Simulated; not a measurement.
Theory: DFT PBE, scalar-relativistic, plane waves, PAW. All cells share a 420 eV cutoff and Γ-centred k meshes spaced at most about 0.3 Å⁻¹ (about 0.25 or finer for metals, 2π included). No spin polarisation.

These are static total energies at zero pressure.

Question: Which of these relaxed structures of Zr2BN3 is the lowest in energy?
1. Space group P-4m2 (No. 115), tetragonal, a = 3.065 Å, c = 6.764 Å. Around Zr lie 5 N at 2.21–2.32 Å, 2 B at 2.51 Å, 2 N at 2.51 Å and 4 Zr at 3.07 Å; B has 4 N at 2.17 Å and 4 Zr at 2.51 Å; around N on a site of symmetry -4m2 lie 4 B at 2.17 Å and 4 Zr at 2.51 Å; N on a site of symmetry 2mm has 5 Zr at 2.21–2.32 Å.
2. Space group Amm2 (No. 38), orthorhombic, a = 3.306 Å, b = 3.016 Å, c = 13.160 Å. Zr on its first site is surrounded by 6 N at 2.21–2.28 Å and 2 Zr at 3.02 Å; Zr on its second site has 7 N at 2.26–2.41 Å, 4 B at 2.53 Å and 2 Zr at 3.02 Å; B has 3 N at 1.53–1.61 Å and 4 Zr at 2.53 Å; around N on its first site lie 2 B at 1.61 Å and 3 Zr at 2.28–2.41 Å; 2 more sites not described.
3. Space group P6/mmm (No. 191), hexagonal, a = 5.641 Å, c = 2.961 Å. Around Zr lie 6 N at 2.20 Å, 2 Zr at 2.96 Å, 3 Zr at 3.26 Å and 3 B at 3.26 Å; around B lie 2 B at 2.96 Å, 12 N at 3.19 Å and 6 Zr at 3.26 Å; N is surrounded by 4 Zr at 2.20 Å, 6 N at 2.82–2.96 Å and 4 B at 3.19 Å.
4. Space group P-3m1 (No. 164), trigonal, a = 3.052 Å, c = 7.551 Å. Around Zr lie 6 N at 2.21–2.30 Å, 3 B at 3.01 Å and 9 Zr at 3.05–3.20 Å; around B lie 6 N at 2.00 Å; around N on a site of symmetry 3m lie 3 B at 2.00 Å, 3 Zr at 2.30 Å and 3 N at 2.60 Å; around N on a site of symmetry -3m lie 6 Zr at 2.21 Å.
5. Space group I4/mmm (No. 139), tetragonal, a = 3.997 Å, c = 11.378 Å. Zr is surrounded by 1 N at 2.03 Å and 4 N at 2.16 Å; around B lie 4 N at 2.83 Å (long contacts); N on a site of symmetry -4m2 has 4 Zr at 2.16 Å; N on a site of symmetry 4/mmm has 2 Zr at 2.03 Å and 4 B at 2.83 Å.

Answer: 2. The next of these, cell 1, lies 0.63 eV/atom higher. Origin: cell 1, cell 3, cell 4 and cell 5, invented; cell 2, invented, then shaken at random and relaxed again. Shaken at random and relaxed again, cell 1 falls into cell 2, 0.63 eV/atom lower, so it is a saddle point or a shallow minimum.

Cells without such a test can be saddle points. Some types were kept out of the candidates beforehand, so the set may lack a known form.
